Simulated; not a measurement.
Two states of AsRu

```yaml
crystal:
  lattice:
    - [2.94532, 2.94532, 0.00000]
    - [-2.94532, 2.94532, 0.00000]
    - [0.00000, 0.00000, 5.89064]
  atoms:
    - { symbol: Ru, position: [0.00000, 0.00000, 0.00000] }
    - { symbol: Ru, position: [0.50000, 0.50000, 0.50000] }
    - { symbol: As, position: [0.50000, 0.00000, 0.25000] }
    - { symbol: As, position: [0.00000, 0.50000, 0.75000] }
```

Method: PBE, with U_eff = 3.12 eV on Ru d (all-electron-ortho-atomic projectors); PAW, plane waves to 420 eV, 6×6×4 Γ-centred mesh, fermi-dirac occupations (width 0.1 eV), atoms fixed.

State A: no moments (no spin polarisation). State B: Ru1 down, Ru2 down (collinear spin).

Problem. Compare the two self-consistent states.

Solution. State B is lower by 28.0 meV an atom at zero smearing; in free energy at this smearing B lies -25.0 meV an atom from A.

| state | free energy (meV/atom) | largest moment in a small sphere (μB) | net moment (μB/cell) | gap on mesh (eV) | pressure (GPa) | largest force (eV/Å) |
| --- | --- | --- | --- | --- | --- | --- |
| A | 25.0 | 0.00 | 0.00 | metal | -16.2 | 0.00 |
| B | 0.0 | 0.92 | 1.55 | metal | -12.4 | 0.00 |

Origin: a known structure type with other elements, at an estimated volume, so it need not be a known compound. Caveats: atoms or cell far from equilibrium.

Of two timed runs behind this (inputs of 4 atoms), the shorter took 54 s of wall time and the longer 3.2 min, on one thread (processor not recorded). The program was a development build.
